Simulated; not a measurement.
Theory: DFT PBE, scalar-relativistic, plane waves, PAW. Several structures of HfSnSe4 were relaxed, and the powder pattern of one of them was computed from 10° to 70° in 2θ (λ = 1.5406 Å; lines under 1 % are left out).

Cu Kα1 powder pattern (kinematic, no thermal factors).
| 2θ (°) | relative intensity |
| --- | --- |
| 17.00 | 33 |
| 20.96 | 100 |
| 25.62 | 7 |
| 27.11 | 2 |
| 34.39 | 26 |
| 36.72 | 64 |
| 37.76 | 15 |
| 40.62 | 37 |
| 40.73 | 23 |
| 42.66 | 16 |
| 43.38 | 2 |
| 45.31 | 10 |
| 51.19 | 49 |
| 52.65 | 2 |
| 55.91 | 14 |
| 57.52 | 13 |
| 58.10 | 4 |
| 65.91 | 6 |
| 66.13 | 11 |
| 66.81 | 3 |
| 68.77 | 15 |
| 68.84 | 5 |

**Question.** Which structure gives it?
A.

```
Hf Sn Se
1.0
     4.63870    0.00000    0.00000
     0.00000    4.63870    0.00000
     0.00000    0.00000    7.04806
Hf Sn Se
1 1 4
Direct
  0.00000 0.00000 0.00000
  0.50000 0.50000 0.50000
  0.50000 0.00000 0.77416
  0.00000 0.50000 0.22584
  0.50000 0.00000 0.22584
  0.00000 0.50000 0.77416
```

B.

```
Hf Sn Se
1.0
     4.89079    0.00000    0.00000
    -2.44539    4.23554    0.00000
     0.00000    0.00000   10.42134
Hf Sn Se
1 1 4
Direct
  0.00000 0.00000 0.00000
  0.00000 0.00000 0.50000
  0.00000 0.00000 0.74735
  0.00000 0.00000 0.25265
  0.33333 0.66667 0.00000
  0.66667 0.33333 0.00000
```

C.

```
Hf Sn Se
1.0
     3.82071    0.00000    0.00000
    -1.91035    3.30883    0.00000
     0.00000    0.00000   14.10920
Hf Sn Se
1 1 4
Direct
  0.00000 0.00000 0.50000
  0.00000 0.00000 0.00000
  0.66667 0.33333 0.88580
  0.66667 0.33333 0.38976
  0.33333 0.66667 0.61024
  0.33333 0.66667 0.11420
```

**Answer.** B. Its strongest line, at 2θ = 20.96°, has d = λ/(2 sin θ) = 4.236 Å and is the (1 0 0) reflection of the conventional P6/mmm cell with a = 4.891 Å, c = 10.421 Å. The others have their strongest lines at 37.4° (A); 12.5° (C).

The cells needn't be stable.
